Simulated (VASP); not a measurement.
GaF:

```
Ga F
1.0
     0.00000    2.57696    2.57696
     2.57696    0.00000    2.57696
     2.57696    2.57696    0.00000
Ga F
1 1
Cartesian
  1.2885 1.2885 1.2885
  0.0000 0.0000 0.0000
```

The cell was built by a generator and needn't be a form met in nature.

| Quantity | Value |
| --- | --- |
| Program | VASP 6.6.1 |
| Task | relaxation of cell and atoms |
| Functional | PBEsol |
| Dispersion | rVV10 |
| Potentials or basis | VASP PAW PBE potentials, release 64 (Ga_d, F) |
| Cutoff | 600 eV |
| k mesh | 9 × 9 × 9 |
| Occupations | fermi-dirac, width 0.05 eV |
| Spin | no spin polarisation |

At the start: pressure 10.3 GPa; volume 17.11 Å³/atom.

Question: How do energy, volume and symmetry change on relaxing?

Answer: Over 4 steps the energy falls by 106.8 meV/atom and the volume is 21.06 Å³/atom (+23.0 %); space group F-43m (No. 216, to 0.05 Å).

Step by step:
```tsv
step	energy change (eV)	largest force (eV/Å)	pressure (GPa)	volume (Å³)
1	0.0000	0.0000	10.33	34.23
2	-0.2016	0.0000	1.87	39.99
3	-0.2130	0.0000	-0.39	42.59
4	-0.2136	0.0000	-0.04	42.11
```

Final structure:
```
CELL_PARAMETERS angstrom
0.00000 2.76143 2.76143
2.76143 0.00000 2.76143
2.76143 2.76143 0.00000
ATOMIC_POSITIONS crystal
Ga 0.25000 0.25000 0.25000
F 0.00000 0.00000 0.00000
```

Caveat: the volume moved by over 15 % at a fixed basis, so the end points are rough; the PAW data sets were made with another functional, which shifts forces and pressure a little.

The VASP run behind this (2 atoms in its input) needed 2.9 min on one MPI rank of AMD EPYC 7R13 (Zen 3). The command was `mpirun -np 1 vasp_std > vasp.out`. The host was shared, so the time is rough.
